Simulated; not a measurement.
## ThPb3 in the AuCu3-type structure

The computed numbers are results of PBE with spin–orbit coupling (two-component spinors) in a plane-wave PAW code at 420 eV, 8×8×8 k-mesh, Gaussian smearing of 0.05 eV; PAW files: the program's generated set soft_2.

```
CELL_PARAMETERS angstrom
4.91689 0.00000 0.00000
0.00000 4.91689 0.00000
0.00000 0.00000 4.91689
ATOMIC_POSITIONS crystal
Th 0.00000 0.00000 0.00000
Pb 0.00000 0.50000 0.50000
Pb 0.50000 0.50000 0.00000
Pb 0.50000 0.00000 0.50000
```

The start was a prototype's sites filled with these elements; the Crystallography Open Database holds the compound in this structure.

Cell and atoms are those of this level's equilibrium.

The cell has space group Pm-3m (read at 0.01 Å). In it the stress is 0.00, 0.00, 0.00, 0.00, 0.00, 0.00 GPa and the largest force component 0.000 eV/Å. Each change below starts from this cell, without further relaxation. Stress is in GPa, positive in compression, in the order xx, yy, zz, yz, xz, xy; energies are counted from the cell above and are free energies with the smearing's entropy, which match forces and stress in a metal.

Question: One atom was moved along a Cartesian axis, and these forces appeared. Which atom, and about how far?
```
atom  Fx (eV/Å)      Fy     Fz
 Th1      0.000   0.120  0.000
 Pb2      0.000   0.001  0.000
 Pb3      0.000  -0.197  0.000
 Pb4      0.000   0.076  0.000
```

Answer: Atom 3 (Pb) is moved by 0.05 Å along y; the energy changes by 4.9 meV per cell.

Question: A single strain component, atoms carried along, gave the stress 0.05, 0.00, 0.05, 0.00, -0.59, 0.00. Which component, and about how large?

Answer: An engineering strain of 2 % in xz; the energy changes by 4.3 meV per cell. The relaxed cell is 4 % larger in volume than the cell of this structure in the Crystallography Open Database (28.68 Å³/atom, 1983).

Cost: 3 timed runs behind this (inputs of 4 atoms) took 60 s to 2.4 min of wall time each, on 4 threads of Arm Neoverse V2. Launch command: `dft run input.yaml --threads 4 --pin off --max-ram 8192MiB --backend cpu --events-out ev --progress --plain --runs-dir out`. The hosts were shared, and the program was a development build.
